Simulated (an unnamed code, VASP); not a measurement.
## Two plane-wave programs on HfH8

File INCAR:

```
  PREC = Accurate
  ENCUT = 600
  EDIFF = 1E-6
  ISMEAR = 0
  SIGMA = 0.1
  LREAL = False
  LASPH = True
  NELM = 100
  ALGO = Normal
  ISIF = 3
  LWAVE = False
  LCHARG = False
  GGA = PE
  IBRION = 2
  NSW = 100
  EDIFFG = -0.01
```

KPOINTS

```
regular mesh
0
Gamma
  12 12 12
```

The input POSCAR:

```
HfH8
1.0
    0.0000000000      2.8963033700      2.8963033700
    2.8963033700      0.0000000000      2.8963033700
    2.8963033700      2.8963033700      0.0000000000
Hf H
1 8
Direct
    0.2500000000      0.2500000000      0.2500000000
    0.7546204708      0.2453795292      0.2453795292
    0.2453795292      0.7546204708      0.7546204708
    0.7546204708      0.2453795292      0.7546204708
    0.2453795292      0.7546204708      0.2453795292
    0.7546204708      0.7546204708      0.2453795292
    0.2453795292      0.2453795292      0.7546204708
    0.7500000000      0.7500000000      0.7500000000
    0.5000000000      0.5000000000      0.5000000000
```

Input for the unnamed code:

```yaml
crystal:
  lattice:
    - [0.0, 2.89630337, 2.89630337]
    - [2.89630337, 0.0, 2.89630337]
    - [2.89630337, 2.89630337, 0.0]
  atoms:
    - { symbol: Hf, position: [0.25, 0.25, 0.25] }
    - { symbol: H, position: [0.7546204708, 0.2453795292, 0.2453795292] }
    - { symbol: H, position: [0.2453795292, 0.7546204708, 0.7546204708] }
    - { symbol: H, position: [0.7546204708, 0.2453795292, 0.7546204708] }
    - { symbol: H, position: [0.2453795292, 0.7546204708, 0.2453795292] }
    - { symbol: H, position: [0.7546204708, 0.7546204708, 0.2453795292] }
    - { symbol: H, position: [0.2453795292, 0.2453795292, 0.7546204708] }
    - { symbol: H, position: [0.75, 0.75, 0.75] }
    - { symbol: H, position: [0.5, 0.5, 0.5] }
basis:
  ecutwfc: 420
kpoints:
  mp_grid: { grid: [12, 12, 12] }
hamiltonian:
  xc: pbe
scf:
  occupations: { method: gaussian, width: 0.1 }
output:
  forces: true
  stress: true
  eigenvalues: true
relax:
  adjacent_minimum: "off"
  f_tol: 0.01
  max_steps: 80
  cell: { stress_tol: 0.05 }
```

Alike in both runs: task relaxation of cell and atoms; functional PBE; k mesh 12 × 12 × 12; occupations gaussian, width 0.1 eV; no spin polarisation.

```csv
,VASP,unnamed code
version,VASP 6.6.1,unnamed code
potentials or method,"VASP PAW PBE potentials, release 64 (Hf_pv, H)","scalar-relativistic, plane waves, PAW"
plane-wave cutoff (eV),600,420
valence electrons in the cell,18,34
```

|  | VASP | unnamed code | unnamed code less VASP |
| --- | --- | --- | --- |
| gap on the k mesh at the Fermi level, each at its own relaxed structure (eV) | none | none | - |
| relaxed volume (Å³/atom) | 5.34 | 5.37 | +0.030 |
| relaxed cell length with the largest relative difference (Å) | 4.081 | 4.089 | +0.0077 |

A gap of «none» marks a metal or a gap that the smearing closes. The two sets of potentials don't hold the same shells in valence.

The runs have no spin-orbit coupling, so splittings on Hf are missing.

Time and hardware:

|  | unnamed code | VASP |
| --- | --- | --- |
| wall time | 17 s | not given |
| run on | 1 thread | 1 core |
| processor | Intel Xeon 6975P-C (Granite Rapids) | Intel Xeon Platinum 8259CL (Skylake/Cascade Lake) |
| launch command | `dft run input.yaml --threads 1 --pin off --max-ram 2048MiB --backend cpu --events-out ev --progress --plain --runs-dir out` | `mpirun -np 1 vasp_std > vasp.out` |

Each time is that of a single run on a shared host, so it is rough. The unnamed code's time covers its whole relaxation, of 4 steps. The unnamed code was a development build. These times show the scale of the cost.
